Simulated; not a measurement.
# EuS, relaxed from a CuPt-type start to space group Fm-3m (read at 0.02 Å)

Method: PBEsol, scalar-relativistic; collinear spin; PAW, 420 eV, 10×10×10 k-mesh, Gaussian smearing of 0.05 eV; PAW files: the program's generated set soft_2.

```
Eu S
1.0
     2.02503    1.16915    3.30683
    -2.02503    1.16915    3.30683
     0.00000   -2.33830    3.30683
Eu S
1 1
Direct
  0.50000 0.50000 0.50000
  0.00000 0.00000 0.00000
```

This is a trial structure: such lanthanide and actinide compounds mostly take the rock-salt structure.

Magnetic state: ferromagnetic, site spin moments Eu 6.66; S -0.06 μB.

Cell and atoms are those of this level's equilibrium.

The cell has space group Fm-3m (read at 0.01 Å). In it the stress is 0.00, 0.00, 0.00, 0.00, 0.00, 0.00 GPa and the largest force component 0.000 eV/Å. Each change below starts from this cell, without further relaxation. Stress is in GPa, positive in compression, in the order xx, yy, zz, yz, xz, xy; energies are counted from the cell above and are free energies with the smearing's entropy, which match forces and stress in a metal.

Problem. What happens when atom 1 (Eu) is moved by 0.20 Å along y?

Solution. The energy changes by 94.6 meV per cell, and the force on it along the shift is -0.945 eV/Å (−F/u = 4.73 eV/Å²). Stress: 0.61, 1.28, 1.43, 1.14, 0.00, 0.00. Spin moments: Eu 6.62; S -0.06 μB.
| atom | Fx (eV/Å) | Fy | Fz |
| --- | --- | --- | --- |
| Eu1 | 0.000 | -0.945 | -0.036 |
| S2 | 0.000 | 0.945 | 0.036 |
In a harmonic crystal the energy would rise by −½F·u = ½ × 4.73 × 0.20² eV = 94.5 meV, which matches.

Problem. What stress follows from an engineering strain of -2 % in xz, atoms carried along?

Solution. 0.05, 0.02, 0.05, -0.03, 1.23, -0.44 GPa; the energy changes by 3.6 meV per cell.
The change of the stress over the strain gives a clamped-atom stiffness of about 61 GPa for this component.
In a harmonic crystal the energy would rise by V(½Cε² − σ₀ε), with σ₀ the stress of the unstrained cell, = 3.6 meV, which matches.

Without a U the 4f levels of Eu lie too near the Fermi level, so their share of the states there, and what hangs on it, is overstated. No spin–orbit coupling, a notable omission for heavy elements. The run wasn't fully tested for a lower electronic state. Site moments are of spin, integrated over atomic spheres. Only parallel moments were tried, so the real magnetic order may be another.

Timing: 3 timed runs behind this (inputs of 2 atoms) took 21 to 45 s of wall time each, on 4 threads (processor not recorded). Launch command: `dft run input.yaml --threads 4 --pin off --max-ram 4096MiB --backend cpu --events-out ev --progress --plain --runs-dir out`. The program was a development build.
